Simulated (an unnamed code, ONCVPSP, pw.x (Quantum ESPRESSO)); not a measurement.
## From atom to crystal: ONCV potential for Cu

- Element: copper
- Generator: ONCVPSP 4.0.1.1 (patched build)
- Type: optimised norm-conserving Vanderbilt (ONCV)
- Functional: PBE
- Relativity: scalar-relativistic
- Frozen core: [Ne] 3s2
- Valence charge: 17
- Reference configuration: 3p6 3d10 4s1
- Partial waves: 4s: rc 2.50 bohr, ncon 4, nbas 7, qcut 2.6 1/bohr, 2 projectors, debl 2 Ha; 3p: rc 1.10 bohr, ncon 4, nbas 8, qcut 14.2 1/bohr, 3 projectors, debl 2 Ha; 3d: rc 1.40 bohr, ncon 3, nbas 6, qcut 11.6 1/bohr, 1 projector
- Local potential: polynomial inside 0.95 bohr (lpopt 3, dvloc0 2 Ha)
- Core correction: Teter function, fcfact 3.25, rcfact 1.55

In the p channel the program set the typed energies aside and used -2.651, 0.250, 2.250 Ha.

Atomic tests: cutoffs needed: 53 Ha and 59 Ha (the cutoffs (Ha) at which the residual kinetic energy of the hardest occupied pseudo-wave falls to 1 and 0.1 mHa per electron); ghost test: no bound ghost flagged; GHOST(+) flagged for s at 29.9 eV; configuration tests: 1 of 4 tests not solved or not reliable.

Crystal test: fcc Cu in pw.x 7.5, no spin, 15³ k-points, Fermi–Dirac smearing 0.01 Ry, cutoffs 140/560 Ry. The reference is all-electron LAPW (unnamed code) with the same functional, mesh and smearing; V0 and B0 come from Birch–Murnaghan fits to the pressures at five volumes. Errors are pseudo minus all-electron; Δ is the rms difference of the E(V) curves that follow from these fits, minima aligned, over ±6 % about the mean V0. Mesh and smearing are coarse, so the numbers serve the comparison and aren't converged zero-temperature values; the lattice is a test structure that the element need not adopt.

All-electron: a0 = 3.629 Å (V0 = 11.95 Å³/atom), B0 = 140.8 GPa.

Problem. How far does the potential miss the all-electron equation of state?

Solution. mean pressure error (GPa): +2.95; a0 (Å): 3.653; a0 error (%): +0.64; B0 error (%): +9.7; Δ (meV/atom): 7.6. This is a poor potential for the solid. The generator flags a localised state at positive energy (s at 30 eV). Atomic configuration tests: 1 of 4 tests not solved or not reliable.

```tsv
V (Å³/atom)	P all-electron (GPa)	P pseudo (GPa)
11.403	7.47	11.68
11.703	3.14	6.77
12.003	-0.58	2.38
12.303	-3.78	-1.48
12.603	-6.53	-4.88
```

Problem. At the middle volume, how do free energy and pressure move when the wave cutoff is lowered (ecutrho kept at four times it)?

Solution.

```tsv
cutoff (Ry)	shift of F (meV/atom)	shift of P (GPa)
63	+45967.8	-2210.57
84	+5690.5	-484.10
112	+134.2	-20.25
```

The run at the middle volume (120 k-points, 9 iterations) took about 23 s on one core of a shared host (AMD EPYC 9R45 96-Core Processor, 96 threads, 376 GiB, load 28).
